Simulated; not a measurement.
# Two self-consistent states of TiTe, rocksalt type

Aim: solve TiTe, rocksalt type (a known structure type filled with other elements, at an estimated volume) from each of its saved states, at one geometry and mesh, and see which is lowest and how they differ.

Program: an electronic-structure code. Level of theory: DFT, PBE, with U_eff = 4.99 eV on Ti d, plane waves, PAW. These are calculated values, not measurements.

**1. The system as given**

Symmetry: Fm-3m, No. 225, cubic system. The conventional cell has a = 5.974 Å, b = 5.974 Å, c = 5.974 Å, α = 90.00°, β = 90.00°, γ = 90.00°. Around Ti (site symmetry m-3m) lie 6 Te at 2.99 Å. Around Te (site symmetry m-3m) lie 6 Ti at 2.99 Å.

Symmetry-reduced, conventional setting; the input below types the cell that was run:

```cif
data_structure
_symmetry_space_group_name_H-M 'Fm-3m'
_symmetry_Int_Tables_number 225
_cell_length_a 5.9741
_cell_length_b 5.9741
_cell_length_c 5.9741
_cell_angle_alpha 90.000
_cell_angle_beta 90.000
_cell_angle_gamma 90.000
_cell_volume 213.22
loop_
_atom_site_label
_atom_site_type_symbol
_atom_site_symmetry_multiplicity
_atom_site_Wyckoff_symbol
_atom_site_fract_x
_atom_site_fract_y
_atom_site_fract_z
_atom_site_occupancy
Ti1 Ti 4 a 0.00000 0.00000 0.00000 1
Te1 Te 4 b 0.50000 0.00000 0.00000 1
```

The states: A, Ti1 up, Ti2 up (collinear spin); B, Ti1 up, Ti2 down (collinear spin). Each run reads its own saved solution as saved_state.

**2. State A: the run**

input.yaml

```yaml
crystal:
  lattice:
    - [5.97410332, 2.98705166, 2.98705166]
    - [2.98705166, 5.97410332, 2.98705166]
    - [2.98705166, 2.98705166, 5.97410332]
  atoms:
    - { symbol: Ti, position: [0.0, 0.0, 0.0], spin: 2.0 }
    - { symbol: Ti, position: [0.5, 0.5, 0.5], spin: 2.0 }
    - { symbol: Te, position: [0.25, 0.25, 0.25] }
    - { symbol: Te, position: [0.75, 0.75, 0.75] }
  symmetry: { detect: false, time_reversal: true }
kpoints:
  mp_grid: { grid: [6, 6, 6], shift: [0, 0, 0] }
magnetization:
  spin_polarized: true
scf:
  occupations: { method: fermi_dirac }
  lower_state_search: "off"
  max_iter: 200
hamiltonian:
  pseudopotentials: { kind: paw }
  xc: pbe
  hubbard:
    projectors: all-electron-ortho-atomic
    sites: [{ species: Ti, l: d, u_eff: 4.99 }]
basis:
  ecutwfc: 420
  fft_grid_basis: typed
output:
  forces: true
  stress: true
  eigenvalues: true
  bader: true
  populations: true
  elf: true
  write_potential: true
  volumetric_format: npy
  dos:
    e_range: [-12, 8]
    de: 0.05
    projected: { site_lists: { Te: [Te], Ti: [Ti] } }
checkpoint:
  read: saved_state
```

**4. Run from state B**

Edit input.yaml of step 2 so:

```diff
@@ -7,3 +7,3 @@
     - { symbol: Ti, position: [0.0, 0.0, 0.0], spin: 2.0 }
-    - { symbol: Ti, position: [0.5, 0.5, 0.5], spin: 2.0 }
+    - { symbol: Ti, position: [0.5, 0.5, 0.5], spin: -2.0 }
     - { symbol: Te, position: [0.25, 0.25, 0.25] }
@@ -13,2 +13,13 @@
   mp_grid: { grid: [6, 6, 6], shift: [0, 0, 0] }
+  band_path:
+    path:
+      - [0.0, 0.0, 0.0]
+      - [0.5, 1.0, 0.5]
+      - [0.875, 1.25, 0.875]
+      - [1.125, 1.125, 0.75]
+      - [0.0, 0.0, 0.0]
+      - [1.0, 1.0, 1.0]
+      - [1.0, 1.25, 0.75]
+      - [0.5, 1.0, 0.5]
+    npoints: 8
 magnetization:
```

(Steps that only read results are left out.)

Before running it: what results should come out? Wanted: for each run, free energy; largest site moment; size of the net moment; gap; pressure; largest force.

As calculated:

```csv
state,free energy (meV/atom),largest site moment (μB),size of the net moment (μB/cell),gap (eV),pressure (GPa),largest force (eV/Å),SCF cycles
A,9.9,1.74,4.00,1.73,4.1,0.00,9
B,0.0,1.76,0.00,2.10,3.8,0.00,9
```

What this shows: State B lies lowest, 9.9 meV per atom under state A. Gaps that take in a band path and gaps read on the mesh alone aren't sampled alike. Every run converged, so convergence alone does not show that a state is the lowest.

Timing: of two timed runs behind this (inputs of 4 atoms), the shorter took 73 s of wall time and the longer 85 s, on one thread (processor not recorded). The program was a development build.
